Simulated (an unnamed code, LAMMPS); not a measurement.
# A vacancy of C at several sites of regrown after partial melting: SiC with 20 % Si on C sites, (111) (192 atoms)

At which site of regrown after partial melting: SiC with 20 % Si on C sites, (111) (192 atoms) does a vacancy of C cost least, and what about the site decides it?

Method: Kohn-Sham DFT, PBE, PAW (set soft_1), plane waves, in the unnamed code.

## (1) Starting point

The cell holds 192 atoms: 115 Si and 77 C. Cell: a = 12.332 Å, b = 10.680 Å, c = 16.361 Å, α = 90.0°, β = 90.0°, γ = 90.0°. It derives from SiC (zincblende SiC). A 2 x 1 x 2 block of zincblende SiC (a = 4.36 Å), 20 % of C replaced at random by Si with its (111) planes normal to z; the lower 50 % held fixed, the rest melted at 5000 K for 10 ps and cooled to 300 K at 20 K/ps with the Erhart-Albe potential (Erhart and Albe, Phys. Rev. B 71, 035211 (2005)); then all atoms free for 10 ps at 300 K, the cell's length along z at zero stress. Regions: crystal, 96 atoms (59 Si and 37 C); remelted part, 96 atoms (56 Si and 40 C).

Limits known from the start: The network of bonds at the start is that of the classical potential that made the cell, and needn't be the one that DFT or experiment would give. The Brillouin zone is sampled at Γ only, in a cell whose shortest periodic width is 11 Å.

## (2) Single point at the start

The forces at the start show how far the geometry lies from a minimum of this functional.

input.yaml

```yaml
crystal:
  lattice:
    - [12.33194, 0.0, 0.0]
    - [0.0, 10.67978, 0.0]
    - [0.0, 0.0, 16.36096]
  atoms:
    - { symbol: Si, position: [0.96698, 0.05036, 0.97252] }
    - { symbol: C, position: [0.9696, 0.05206, 0.09379] }
    - { symbol: Si, position: [0.32915, 0.96537, 0.14124] }
    - { symbol: C, position: [0.34415, 0.97112, 0.25461] }
    - { symbol: Si, position: [0.09184, 0.96986, 0.13413] }
    - { symbol: C, position: [0.09544, 0.97176, 0.25104] }
    - { symbol: Si, position: [0.9741, 0.2156, 0.14213] }
    - { symbol: C, position: [0.97144, 0.21755, 0.26133] }
    - { symbol: Si, position: [0.21914, 0.56644, 0.964] }
    - { symbol: C, position: [0.21213, 0.56594, 0.08581] }
    - { symbol: Si, position: [0.09716, 0.47478, 0.13303] }
    - { symbol: C, position: [0.08792, 0.47325, 0.25333] }
    - { symbol: Si, position: [0.33497, 0.49052, 0.12332] }
    - { symbol: Si, position: [0.35084, 0.47356, 0.25694] }
    - { symbol: Si, position: [0.21172, 0.72526, 0.13724] }
    - { symbol: C, position: [0.22382, 0.72484, 0.25654] }
    - { symbol: Si, position: [0.21264, 0.20882, 0.13511] }
    - { symbol: C, position: [0.21888, 0.20698, 0.25207] }
    - { symbol: Si, position: [0.09184, 0.13431, 0.30572] }
    - { symbol: C, position: [0.08993, 0.14951, 0.42577] }
    - { symbol: Si, position: [0.34203, 0.13135, 0.30134] }
    - { symbol: C, position: [0.33291, 0.12721, 0.42334] }
    - { symbol: Si, position: [0.20599, 0.37264, 0.28039] }
    - { symbol: Si, position: [0.20429, 0.40683, 0.4095] }
    - { symbol: Si, position: [0.96781, 0.72773, 0.13577] }
    - { symbol: C, position: [0.96837, 0.7209, 0.25792] }
    - { symbol: Si, position: [0.3415, 0.66353, 0.31948] }
    - { symbol: C, position: [0.33975, 0.65113, 0.43416] }
    - { symbol: Si, position: [0.09403, 0.6389, 0.29345] }
    - { symbol: C, position: [0.09348, 0.63669, 0.421] }
    - { symbol: Si, position: [0.97588, 0.89088, 0.2847] }
    - { symbol: Si, position: [0.95413, 0.90875, 0.41525] }
    [... 154 atom lines left out ...]
    - { symbol: Si, position: [0.60174, 0.80121, 0.46703] }
    - { symbol: C, position: [0.58757, 0.80381, 0.58479] }
    - { symbol: Si, position: [0.84118, 0.79458, 0.47446] }
    - { symbol: C, position: [0.84454, 0.8041, 0.59041] }
    - { symbol: Si, position: [0.73293, 0.03949, 0.47655] }
    - { symbol: C, position: [0.71989, 0.04886, 0.59158] }
kpoints:
  mp_grid: { grid: [1, 1, 1] }
hamiltonian:
  xc: pbe
  pseudopotentials: { kind: paw, paw: { folder: soft_1 } }
scf:
  occupations: { method: fermi_dirac, width: 0.025 }
output:
  forces: true
```

Launch:

```bash
$ dft run input.yaml --threads 8 --pin off --max-ram 15872MiB --backend cpu --events-out ev --progress --plain --runs-dir out
```

Numbers of over 12 decimals in the logs are rounded to 6 here.

The program printed:

```text
[...]
Pseudopotentials: kind: paw
Pseudopotential: Si, paw, valence charge 4, recommended cutoff 420 eV (normal), soft_1/Si.paw
Pseudopotential: C, paw, valence charge 4, recommended cutoff 420 eV (normal), soft_1/C.paw
[... 5 lines on functional and potentials left out ...]
Crystal: 192 atoms, lattice volume = 2154.778 Å³
Basis set: ecut = 420 eV, 42209 PW (Γ), exchange–correlation on 180×144×240 points (8 copies of the dense FFT grid, shifted against one another)
Bands: 576, of which v1, the nominal top of the filled ones, is band 384 counted from 1 (383 counted from 0)
Symmetry: 1 space group operations
Space group: P1 (ITA 1), of the structure as read, at distance tolerance 1.3e-4 Å
k-points: 1
[... 5 lines on functional and potentials left out ...]
Initial density: superposition of atomic densities (chi_scale 0.1, normalization cell, long waves kept (reshape's long-wave potential 0.81 eV rms))
Initial wavefunctions: pseudopotential atomic-orbital guess
[...]
SCF iter   1: F=—  HF=-92520.745486 eV  |F-HF|=—  |Δ(HF+E_count)|=         —  Δρ=1.18e-1  dr2=4.19e2  ethr=3.10e-3  ⟨swp⟩=6.0  Hψ=2680  notcnv=0  defer=167
preconditioner: auto → Resta (q_TF=auto, 2.297 Å⁻¹)  ε∞=4.8  [insulator: Δε(μ)=0.096 eV  Ē_g=11.389 eV  σ=0.025 eV  W_gap=0.74  n_scr=432 (ndim 8)  ℏωp=22.2 eV  f_vac=0.000  D(μ)=17.85/eV (n_scr^D=58)  ε∞_Penn≈4.8]
SCF iter   2: F=—  HF=-92416.905679 eV  |F-HF|=—  |Δ(HF+E_count)|=    1.04e2  Δρ=5.13e-2  dr2=7.93e1  ethr=3.10e-3  ⟨swp⟩=3.0  Hψ=1059  notcnv=0  defer=185
SCF iter   3: F=—  HF=-92397.583958 eV  |F-HF|=—  |Δ(HF+E_count)|=    1.93e1  Δρ=1.13e-2  dr2=8.22e0  ethr=3.10e-3  ⟨swp⟩=4.0  Hψ=1460  notcnv=0  defer=181
SCF iter   4: F=—  HF=-92397.057839 eV  |F-HF|=—  |Δ(HF+E_count)|=   5.26e-1  Δρ=4.07e-3  dr2=4.11e-1  ethr=1.07e-3  ⟨swp⟩=4.0  Hψ=422  notcnv=0  defer=181
SCF iter   5: F=—  HF=-92397.092633 eV  |F-HF|=—  |Δ(HF+E_count)|=   3.48e-2  Δρ=1.22e-3  dr2=7.17e-2  ethr=5.35e-5  ⟨swp⟩=5.0  Hψ=792  notcnv=0  defer=50
automatic band count: iteration 5 solves 445 bands in place of 576: the levels show a gap, and the empty bands left out lie too high to hold charge; the band table lists the bands solved (type scf.n_extra_bands for more)
SCF iter   6: F=—  HF=-92397.097136 eV  |F-HF|=—  |Δ(HF+E_count)|=   4.50e-3  Δρ=3.23e-4  dr2=4.60e-3  ethr=9.34e-6  ⟨swp⟩=2.0  Hψ=803  notcnv=0  defer=50
SCF iter   7: F=—  HF=-92397.097668 eV  |F-HF|=—  |Δ(HF+E_count)|=   5.32e-4  Δρ=7.72e-5  dr2=4.23e-4  ethr=5.99e-7  ⟨swp⟩=3.0  Hψ=817  notcnv=0  defer=50
SCF iter   8: F=—  HF=-92397.097665 eV  |F-HF|=—  |Δ(HF+E_count)|=   2.76e-6  Δρ=1.80e-5  dr2=1.23e-5  ethr=5.51e-8  ⟨swp⟩=3.0  Hψ=739  notcnv=0  defer=50
SCF iter   9: F=—  HF=-92397.098915 eV  |F-HF|=—  |Δ(HF+E_count)|=   1.25e-3  Δρ=5.20e-6  dr2=7.95e-7  ethr=1.61e-9  ⟨swp⟩=2.0  Hψ=780  notcnv=0  defer=50
SCF iter  10: F=-92397.098915 eV  HF=-92397.098915 eV  |F-HF|=2.15e-8  |Δ(HF+E_count)|=   3.51e-8  Δρ=1.22e-6  dr2=4.91e-8  ethr=1.30e-11  ⟨swp⟩=5.0  Hψ=1749  notcnv=0
SCF 1 converged in 10 iterations: F = -92397.098915 eV  dr2 = 4.91e-8
[...]
SCF converged after 10 iterations
Free energy (F): -92397.098915 eV
Harris-Foulkes:  -92397.098915 eV  (|F-HF|=2.15e-8)
Internal energy: -92397.049720 eV  (E = F + TS)
E sigma→0 (E₀):  -92397.074318 eV
Entropy (-TS):   -0.049195 eV (-0.256 meV/atom)
Fermi energy:    10.466780 eV
--- Per-component energies (eV) ---
[...]
Σ components = -92397.098915   (vs F -92397.098915, Δ=0.00e0)
--- Forces (eV/Å), atoms counted from 1 ---
  atom   1  Si     1.25759191     0.49432897    -0.75328490
  atom   2  C      0.84229843     0.85899053    -0.44737962
  atom   3  Si     0.33889633    -0.32090136    -1.06407454
  atom   4  C     -1.28619054     0.05740382     0.01823603
[...]
atom 192  C      0.15508477     0.24941701     0.43661851
  max |Σ_I F_I| component: 1.06e-4 eV/Å
```

Wall time 19 s (8 threads of Arm Neoverse V2, shared host); peak memory 3.2 GiB.

The r.m.s. force at the start is 0.91 eV/Å.

## (3) Relaxation

With the cell held, the atoms are moved downhill towards a nearby minimum.

input.yaml

```yaml
crystal:
  lattice:
    - [12.33194, 0.0, 0.0]
    - [0.0, 10.67978, 0.0]
    - [0.0, 0.0, 16.36096]
  atoms:
    [... the 192 atom lines of step 2 ...]
kpoints:
  mp_grid: { grid: [1, 1, 1] }
hamiltonian:
  xc: pbe
  pseudopotentials: { kind: paw, paw: { folder: soft_1 } }
scf:
  occupations: { method: fermi_dirac, width: 0.025 }
output:
  forces: true
relax:
  f_tol: 0.05
  max_steps: 120
```

The program printed:

```text
[...]
Crystal: 192 atoms, lattice volume = 2154.778 Å³
Basis set: ecut = 420 eV, 42209 PW (Γ), exchange–correlation on 180×144×240 points (8 copies of the dense FFT grid, shifted against one another)
Bands: 576, of which v1, the nominal top of the filled ones, is band 384 counted from 1 (383 counted from 0)
Symmetry: 1 space group operations
[...]
k-points: 1
[...]
SCF iter   1: F=—  HF=-92520.745484 eV  |F-HF|=—  |Δ(HF+E_count)|=         —  Δρ=1.18e-1  dr2=4.19e2  ethr=3.10e-3  ⟨swp⟩=6.0  Hψ=2680  notcnv=0  defer=167
[...]
SCF iter   7: F=—  HF=-92397.098898 eV  |F-HF|=—  |Δ(HF+E_count)|=   1.76e-3  Δρ=7.90e-5  dr2=4.33e-4  ethr=6.12e-7  ⟨swp⟩=3.0  Hψ=951  notcnv=0  defer=181
SCF iter   8: F=-92397.098908 eV  HF=-92397.098915 eV  |F-HF|=7.22e-6  |Δ(HF+E_count)|=   1.74e-5  Δρ=1.89e-5  dr2=1.31e-5  ethr=8.14e-9  ⟨swp⟩=2.0  Hψ=1665  notcnv=0
SCF 1 converged in 8 iterations: F = -92397.098908 eV  dr2 = 1.31e-5
[...]
relax step   1: F+E_penalty+E_count = -92397.09890818 eV  Δ(F+E_penalty+E_count) = +0.000e0 eV  max|allowed force component| = 2.974e0 eV/Å  Δτ_max = 0.0000 Å  (8 SCF iters, dr2 threshold 6.25e-5 eV, accepted)
[...]
relax step   2: F+E_penalty+E_count = -92406.04120794 eV  Δ(F+E_penalty+E_count) = -8.942e0 eV  max|allowed force component| = 1.295e0 eV/Å  Δτ_max = 0.1542 Å  (6 SCF iters, dr2 threshold 1.00e-4 eV, accepted)
[...]
relax step   3: F+E_penalty+E_count = -92408.28566683 eV  Δ(F+E_penalty+E_count) = -2.244e0 eV  max|allowed force component| = 7.599e-1 eV/Å  Δτ_max = 0.2000 Å  (6 SCF iters, dr2 threshold 1.00e-4 eV, accepted)
relax step   4: F+E_penalty+E_count = -92408.33286236 eV  Δ(F+E_penalty+E_count) = -4.720e-2 eV  max|allowed force component| = 1.026e0 eV/Å  Δτ_max = 0.1481 Å  (6 SCF iters, dr2 threshold 1.00e-4 eV, accepted)
relax step   5: F+E_penalty+E_count = -92408.32258326 eV  Δ(F+E_penalty+E_count) = +1.028e-2 eV  max|allowed force component| = 6.974e-1 eV/Å  Δτ_max = 0.2000 Å  (6 SCF iters, dr2 threshold 1.00e-4 eV, rejected (line search))
relax step   6: F+E_penalty+E_count = -92408.59230922 eV  Δ(F+E_penalty+E_count) = -2.594e-1 eV  max|allowed force component| = 2.438e-1 eV/Å  Δτ_max = 0.1000 Å  (7 SCF iters, accepted)
relax step   7: F+E_penalty+E_count = -92408.61693034 eV  Δ(F+E_penalty+E_count) = -2.462e-2 eV  max|allowed force component| = 5.495e-2 eV/Å  Δτ_max = 0.0201 Å  (6 SCF iters, dr2 threshold 3.71e-6 eV, accepted)
[...]
relax step   8: F+E_penalty+E_count = -92408.62038115 eV  Δ(F+E_penalty+E_count) = -3.451e-3 eV  max|allowed force component| = 3.437e-2 eV/Å  Δτ_max = 0.0106 Å  (6 SCF iters, accepted)
SCF converged after 6 iterations
Free energy (F): -92408.620381 eV
[...]
Internal energy: -92408.620272 eV  (E = F + TS)
E sigma→0 (E₀):  -92408.620327 eV
Entropy (-TS):   -0.000109 eV (-0.001 meV/atom)
Fermi energy:    10.731550 eV
[...]
Σ components = -92408.620381   (vs F -92408.620381, Δ=0.00e0)
--- Forces (eV/Å), atoms counted from 1 ---
  atom   1  Si    -0.00181863    -0.00053173     0.00051642
  atom   2  C     -0.00129122    -0.01274061    -0.00456765
  atom   3  Si     0.00294725    -0.00286959    -0.00358968
  atom   4  C      0.00265773     0.00037524     0.00093796
[...]
atom 192  C      0.00287549    -0.00105194     0.00358430
  max |Σ_I F_I| component: 5.64e-6 eV/Å
--- Relaxed structure (8 steps of the walk, 7 accepted, 0 SCFs on fresh bases) ---
  F+E_penalty+E_count = -92408.62038115 eV   max|allowed force component| = 3.437e-2 eV/Å
  atoms:
    - { symbol: Si, position: [0.970796, 0.058377, 0.966680] }
    - { symbol: C, position: [0.968122, 0.062562, 0.091196] }
    - { symbol: Si, position: [0.324437, 0.965434, 0.131563] }
    - { symbol: C, position: [0.336621, 0.971873, 0.248044] }
[...]
- { symbol: C, position: [0.723267, 0.053015, 0.594074] }
```

Elapsed: 2.1 min, on 8 threads; peak memory 3.2 GiB.

The relaxation converged after 8 steps, 11.5 eV below its start, with a largest force component of 0.034 eV/Å.

## (4) Single point at the relaxed geometry

The electronic structure is read at the final geometry, in a run of its own.

input.yaml

```yaml
crystal:
  lattice:
    - [12.33194, 0.0, 0.0]
    - [0.0, 10.67978, 0.0]
    - [0.0, 0.0, 16.36096]
  atoms:
    - { symbol: Si, position: [0.9708, 0.05838, 0.96668] }
    - { symbol: C, position: [0.96812, 0.06256, 0.0912] }
    - { symbol: Si, position: [0.32444, 0.96543, 0.13156] }
    - { symbol: C, position: [0.33662, 0.97187, 0.24804] }
    - { symbol: Si, position: [0.08775, 0.9717, 0.1332] }
    - { symbol: C, position: [0.09026, 0.97437, 0.25203] }
    [... 180 atom lines left out ...]
    - { symbol: Si, position: [0.61159, 0.80282, 0.47143] }
    - { symbol: C, position: [0.59616, 0.80962, 0.58802] }
    - { symbol: Si, position: [0.84177, 0.79018, 0.47554] }
    - { symbol: C, position: [0.84249, 0.8067, 0.59141] }
    - { symbol: Si, position: [0.73584, 0.04193, 0.47727] }
    - { symbol: C, position: [0.72327, 0.05301, 0.59407] }
kpoints:
  mp_grid: { grid: [1, 1, 1] }
hamiltonian:
  xc: pbe
  pseudopotentials: { kind: paw, paw: { folder: soft_1 } }
scf:
  occupations: { method: fermi_dirac, width: 0.025 }
output:
  forces: true
  stress: true
  populations: intrinsic
  dos:
    method: { smearing: { sigma: 0.1 } }
    de: 0.1
    projected: { site_lists: { C: [C], Si: [Si] } }
  eigenvalues: true
  write_density: true
  write_potential: true
  volumetric_format: npy
```

The program printed:

```text
[...]
Crystal: 192 atoms, lattice volume = 2154.778 Å³
Basis set: ecut = 420 eV, 42209 PW (Γ), exchange–correlation on 180×144×240 points (8 copies of the dense FFT grid, shifted against one another)
Bands: 576, of which v1, the nominal top of the filled ones, is band 384 counted from 1 (383 counted from 0)
Symmetry: 1 space group operations
[...]
k-points: 1
[...]
SCF iter   1: F=—  HF=-92528.508761 eV  |F-HF|=—  |Δ(HF+E_count)|=         —  Δρ=1.17e-1  dr2=4.27e2  ethr=3.10e-3  ⟨swp⟩=6.0  Hψ=2688  notcnv=0  defer=151
[...]
SCF iter   9: F=-92408.620364 eV  HF=-92408.620364 eV  |F-HF|=1.14e-9  |Δ(HF+E_count)|=   2.59e-7  Δρ=1.21e-6  dr2=4.17e-8  ethr=1.30e-11  ⟨swp⟩=22.0  Hψ=6181  notcnv=0
SCF 1 converged in 9 iterations: F = -92408.620364 eV  dr2 = 4.17e-8
[...]
SCF converged after 9 iterations
Free energy (F): -92408.620364 eV
[...]
Internal energy: -92408.620255 eV  (E = F + TS)
E sigma→0 (E₀):  -92408.620310 eV
Entropy (-TS):   -0.000109 eV (-0.001 meV/atom)
Fermi energy:    10.731524 eV
[...]
--- Forces (eV/Å), atoms counted from 1 ---
  atom   1  Si    -0.00295035    -0.00171705     0.00049463
  atom   2  C      0.00056359    -0.01193355    -0.00569680
  atom   3  Si     0.00151741    -0.00167411    -0.00238594
  atom   4  C      0.00349566     0.00137172     0.00278516
  atom   5  Si    -0.00670128     0.00259231     0.00033354
  atom   6  C      0.00175161    -0.00400753     0.00122334
  atom   7  Si     0.00591238     0.00183938     0.00565809
  atom   8  C     -0.00058325     0.00465817    -0.00220382
  atom   9  Si    -0.00560242    -0.00398634    -0.00135910
  atom  10  C      0.00057746    -0.00104004     0.00056437
  atom  11  Si    -0.00332629    -0.00557819     0.00158311
  atom  12  C      0.00126627    -0.00457470     0.00183175
  atom  13  Si    -0.00826544    -0.00410423     0.00129328
  atom  14  Si     0.00095123     0.00243901    -0.01368727
[...]
atom 191  Si     0.00012653    -0.00226293     0.00341497
  atom 192  C      0.00255534     0.00015339     0.00460555
  max |Σ_I F_I| component: 3.08e-5 eV/Å
--- Stress (GPa, compression-positive) ---
       23.251464      -0.559393      -0.133144
       -0.559393      18.978942       0.152052
       -0.133144       0.152043      -4.483059
  P = ⅓ Tr σ = 12.5824 GPa (125.824 kbar)
--- Band table (eV) ---
[...]
--- intrinsic populations: 192 sites ---
  site symbol       q [e]
     0     Si      3.0396
     1      C      4.9287
     2     Si      3.2527
[...]
191      C      4.9715
  spilling = -0.000000 (of n_electrons = 768.000000)
```

Elapsed: 41 s, on 8 threads; peak memory 3.3 GiB.

The run gave:

| Property | Result |
| --- | --- |
| free energy | -92408.6204 eV |
| free energy per atom | -481.2949 eV/atom |
| SCF cycles | 9 |
| pressure | 12.58 GPa |
| r.m.s. force component | 0.00572 eV/Å |
| longest force | 0.04704 eV/Å |
| Fermi energy | 10.73 eV |
| gap (highest filled to lowest empty level) | 0.4669 eV |

[end of part 1 of 2]

[Logs are printed without paths, hosts, clocks, repeated set-up lines and the standing remarks that a program may print on its own settings, such as how far it seeks lower states.]

[Hosts, paths, dates, database ids (printed as entryN), source tags and the programs' standing remarks are cut or masked in the printed files.]
